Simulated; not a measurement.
An input:

```yaml
crystal:
  lattice:
    - [5.4349121248, 0.0, 0.0]
    - [-2.7174560624, 4.7067719674, 0.0]
    - [0.0, 0.0, 3.4104725783]
  atoms:
    - { symbol: Lu, position: [1.0, 1.0, 0.0] }
    - { symbol: Lu, position: [0.3333333333, 0.6666666667, 0.5] }
    - { symbol: Lu, position: [0.6666666667, 0.3333333333, 0.5] }
hamiltonian:
  xc: pbe
  pseudopotentials:
    kind: paw
    paw:
      Lu: "pseudopotentials/Lu.paw"
basis:
  ecutwfc: 420
  fft_grid_basis: typed
kpoints:
  mp_grid: { grid: [9, 9, 12], shift: [0, 0, 0] }
magnetization:
  spin_polarized: false
scf:
  occupations: { method: fermi_dirac, width: 0.1 }
output:
  write_density: true
  write_potential: true
  elf: true
  volumetric_format: npy
```

Output

```
Engine: dft, x86_64-unknown-linux-gnu
Pseudopotentials: kind: paw
Pseudopotential: Lu, paw, valence charge 25, recommended cutoff 420 eV (normal) 
Functional definition: PBE
  parameter kappa = 0.804
  parameter beta = 0.06672455060314922
  exchange = pbe_x(kappa = kappa, mu = beta*pi^2/3)
  correlation = pbe_c(beta = beta)
Crystal: 3 atoms, lattice volume = 87.243 Å³
Basis set: ecut = 420 eV, 1721 PW (Γ)
Bands: 45, of which v1, the nominal top of the filled ones, is band 38 counted from 1 (37 counted from 0)
Symmetry: 24 space group operations
Space group: P6/mmm (ITA 191), of the structure as read, at distance tolerance 4.4e-5 Å
k-points: 84 of 972
Non-local potential: Lu, projectors of the file, l = 0: 3, l = 1: 2, l = 2: 2, l = 3: 3
PAW form: soft (Blöchl's): semilocal exchange-correlation on the pseudo side does not see the compensation charge
PAW one-centre angular grid: Lu, 590 points (default); XC on 64 Gauss nodes
Initial density: superposition of atomic densities (neutral atoms: chi_scale 0, normalization atom), corrected by the library's trained network
Initial wavefunctions: pseudopotential atomic-orbital guess
Functional: x = pbe(κ = 0.804, μ = 0.2195149727645171), c = pbe(β = 0.06672455060314922)
SCF iter   1: F=—  HF=-44197.099645 eV  |F-HF|=—  |Δ(HF+E_count)|=         —  Δρ=2.70e-3  dr2=5.84e-3  ethr=1.77e-3  ⟨swp⟩=6.4  Hψ=15105  notcnv=0
SCF iter   2: F=—  HF=-44197.090425 eV  |F-HF|=—  |Δ(HF+E_count)|=   9.22e-3  Δρ=2.09e-3  dr2=3.73e-3  ethr=7.79e-6  ⟨swp⟩=3.0  Hψ=9498  notcnv=0
SCF iter   3: F=—  HF=-44197.088705 eV  |F-HF|=—  |Δ(HF+E_count)|=   1.72e-3  Δρ=1.34e-3  dr2=1.77e-3  ethr=4.98e-6  ⟨swp⟩=3.1  Hψ=9258  notcnv=0
SCF iter   4: F=—  HF=-44197.088582 eV  |F-HF|=—  |Δ(HF+E_count)|=   1.23e-4  Δρ=5.78e-4  dr2=3.34e-4  ethr=2.37e-6  ⟨swp⟩=2.3  Hψ=6167  notcnv=0
SCF iter   5: F=—  HF=-44197.088505 eV  |F-HF|=—  |Δ(HF+E_count)|=   7.64e-5  Δρ=1.56e-4  dr2=1.68e-5  ethr=4.45e-7  ⟨swp⟩=2.2  Hψ=6879  notcnv=0
SCF iter   6: F=—  HF=-44197.088498 eV  |F-HF|=—  |Δ(HF+E_count)|=   7.73e-6  Δρ=7.61e-5  dr2=2.65e-6  ethr=2.25e-8  ⟨swp⟩=3.0  Hψ=8744  notcnv=0
SCF iter   7: F=—  HF=-44197.088493 eV  |F-HF|=—  |Δ(HF+E_count)|=   5.05e-6  Δρ=2.52e-5  dr2=4.08e-7  ethr=3.53e-9  ⟨swp⟩=3.0  Hψ=9161  notcnv=0
SCF iter   8: F=—  HF=-44197.088492 eV  |F-HF|=—  |Δ(HF+E_count)|=   5.09e-7  Δρ=1.33e-5  dr2=7.72e-8  ethr=1.33e-10  ⟨swp⟩=8.1  Hψ=18690  notcnv=0
SCF iter   9: F=-44197.088492 eV  HF=-44197.088492 eV  |F-HF|=5.97e-8  |Δ(HF+E_count)|=   1.06e-7  Δρ=3.16e-6  dr2=1.07e-8  ethr=1.03e-10  ⟨swp⟩=4.6  Hψ=12959  notcnv=0
SCF 1 converged in 9 iterations: F = -44197.088492 eV  dr2 = 1.07e-8
SCF converged after 9 iterations
Free energy (F): -44197.088492 eV
Harris-Foulkes:  -44197.088492 eV  (|F-HF|=5.97e-8)
Internal energy: -44196.923387 eV  (E = F + TS)
E sigma→0 (E₀):  -44197.005939 eV
Entropy (-TS):   -0.165105 eV (-55.035 meV/atom)
Fermi energy:    13.686774 eV
--- Per-component energies (eV) ---
  E_band       = -13.549837
  E_kinetic    = 1253.850965
  E_local      = -20220.850819  (includes V_loc(G=0)·N_el)
  E_nonlocal   = 1729.757408
  E_hartree    = 8470.082218
  E_xc         = -653.279887
  E_vxc        = -773.142131  (∫ρ·V_xc dr)
  E_paw        = -22122.975228  (= ΣΔE_a)
  E_vpaw       = 1056.656199  (= ΣTr[D̂ρ^β])
  E_aug_tail   = 0.000103  (compensation charges beyond the density's cutoff)
  E_ewald      = -12653.508145
  E_smearing   = -0.165105  (= −TS)
  E_closure    = 0.000000  (closes the sum)
  Σ components = -44197.088492   (vs F -44197.088492, Δ=0.00e0)
--- Band table (eV; the first three rows and the last of 84) ---
  k-point 0: bands = ["-42.5049", "-42.4517", "-42.3741", "-13.4028", "-13.4028", "-13.1596", "-13.1596", "-13.0701", "-12.9597", "-12.8866", "-12.8866", "-12.8495", "7.7228", "8.6652", "8.6744", "8.7054", "8.7054", "8.7404", "8.7419", "8.7419", "8.7496", "8.7496", "8.7629", "8.7629", "8.7726", "8.7874", "8.7933", "8.8541", "8.8583", "8.8583", "8.8596", "8.8772", "8.8772", "8.9062", "12.5851", "13.6770", "13.6770", "13.7287", "13.7287", "13.8817", "15.7987", "16.6575", "16.6575", "17.1325", "17.1325"]
  k-point 1: bands = ["-42.5040", "-42.4510", "-42.3734", "-13.4004", "-13.4004", "-13.1535", "-13.1535", "-13.0896", "-12.9785", "-12.8889", "-12.8889", "-12.8709", "7.8520", "8.6660", "8.6750", "8.7078", "8.7078", "8.7363", "8.7438", "8.7438", "8.7486", "8.7486", "8.7622", "8.7622", "8.7733", "8.7874", "8.7884", "8.8541", "8.8594", "8.8608", "8.8608", "8.8762", "8.8762", "8.9014", "12.7188", "13.6375", "13.6375", "13.6550", "13.6550", "14.0959", "15.9239", "16.4857", "16.4857", "17.1211", "17.1211"]
  k-point 2: bands = ["-42.5016", "-42.4489", "-42.3715", "-13.3939", "-13.3939", "-13.1427", "-13.1361", "-13.1361", "-13.0294", "-12.9288", "-12.8962", "-12.8962", "8.2272", "8.6689", "8.6767", "8.7146", "8.7146", "8.7259", "8.7459", "8.7459", "8.7485", "8.7485", "8.7612", "8.7612", "8.7742", "8.7772", "8.7875", "8.8539", "8.8588", "8.8678", "8.8678", "8.8736", "8.8736", "8.8890", "13.0460", "13.4505", "13.4505", "13.5277", "13.5277", "14.7262", "16.2805", "16.2805", "16.2884", "16.7977", "16.7977"]
  k-point 83: bands = ["-42.4663", "-42.4663", "-42.3639", "-13.4696", "-13.3219", "-13.3219", "-13.1646", "-13.1646", "-13.1052", "-13.0069", "-13.0069", "-12.9008", "8.7017", "8.7047", "8.7047", "8.7188", "8.7188", "8.7235", "8.7235", "8.7440", "8.7502", "8.7502", "8.7670", "8.7722", "8.7722", "8.7892", "8.8492", "8.8558", "8.8590", "8.8627", "8.8627", "8.8963", "8.8963", "11.6302", "12.5230", "12.5230", "13.2099", "13.2099", "13.4236", "15.3085", "15.3085", "15.6983", "15.6983", "16.2385", "17.5518"]
```

Command:

```sh
dft run input.yaml --threads 1 --pin off --max-ram 3584MiB --backend cpu --events-out ev --progress --plain --runs-dir out
```

On 1 thread of Intel(R) Xeon(R) Platinum 8259CL CPU @ 2.50GHz (Skylake/Cascade Lake) (shared host) this took about 28 s of wall time and 28 s of CPU time.
